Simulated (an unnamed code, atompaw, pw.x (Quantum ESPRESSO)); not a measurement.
**molybdenum: does the PAW (atompaw) potential hold in the solid?**

```
Element                 : Mo (Z = 42)
Generator               : atompaw 4.2.0.5
Type                    : PAW
Functional              : LDA (PW92)
Relativity              : scalar-relativistic
Frozen core             : [Ar] 3d10
Valence charge          : 14
Reference configuration : 4s2 4p6 4d5 5s1 5p0
Partial waves           : 4s (bound): rc 1.20 bohr; 5s (bound): rc 2.85 bohr; 4p (bound): rc 1.70 bohr; 5p (bound, empty): rc 2.85 bohr; 4d (bound): rc 2.50 bohr; 4d channel at 0.25 Ry: rc 2.85 bohr; 4f channel at -0.15 Ry: rc 2.85 bohr
Local potential         : ultrasoft scheme with l = 4 at -0.5 Ry, radius 2.50 bohr
Core correction         : smooth core density matched at 2.05 bohr
Augmentation charge     : sinc compensation charge, radius 2.35 bohr; PAW radius 2.85 bohr; waves and projectors: custom polynom vanderbiltortho
```

Atomic tests: cutoffs needed: 40 Ry and 80 Ry (the cutoffs (Ry, on a coarse ladder) from which the occupation-weighted sum of valence levels, in a spherical-Bessel basis at the reference potential, stays within 10 and 1 mRy of its value at 400 Ry); ghost test: no extra level below or beside the all-electron valence levels (s, p, d, f tested) (spherical-Bessel basis up to 400 Ry, 20 bohr box); lowest eigenvalue of the overlap operator: 0.50 (s channel).

Crystal test: fcc Mo in pw.x 7.5, no spin, 14³ k-points, Fermi–Dirac smearing 0.01 Ry, cutoffs 100/900 Ry. The reference is all-electron LAPW (unnamed code) with the same functional, mesh and smearing; V0 and B0 come from Birch–Murnaghan fits to the pressures at five volumes. Errors are pseudo minus all-electron; Δ is the rms difference of the E(V) curves that follow from these fits, minima aligned, over ±6 % about the mean V0. Mesh and smearing are coarse, so the numbers serve the comparison and aren't converged zero-temperature values; the lattice is a test structure that the element need not adopt.

```
V (Å³/atom)  P all-electron (GPa)  P pseudo (GPa)
     14.493                 15.36           15.41
     14.875                  7.32            7.25
     15.256                  0.23            0.03
     15.637                 -6.02           -6.26
     16.019                -11.54          -11.84
```

All-electron: a0 = 3.938 Å (V0 = 15.27 Å³/atom), B0 = 265.2 GPa.

Pseudopotential: mean pressure error (GPa): -0.15; a0 (Å): 3.937; a0 error (%): -0.02; B0 error (%): +1.5; Δ (meV/atom): 0.6. The largest radius (2.85 bohr) exceeds half the bond length (2.63 bohr), so the spheres overlap, which is one possible source of error among others.

Question: At the middle volume, how do free energy and pressure move when the wave cutoff is lowered (ecutrho held at 900 Ry)?

Answer:

```json
{"cutoff (Ry)": "45", "shift of F (meV/atom)": "+45.5", "shift of P (GPa)": "-1.47"}
{"cutoff (Ry)": "60", "shift of F (meV/atom)": "+28.6", "shift of P (GPa)": "-0.61"}
{"cutoff (Ry)": "80", "shift of F (meV/atom)": "+2.8", "shift of P (GPa)": "-0.31"}
```

The run at the middle volume (104 k-points, 7 iterations) took about 35 s on one core of a shared host (Intel(R) Xeon(R) Platinum 8488C, 192 threads, 744 GiB, load 49).
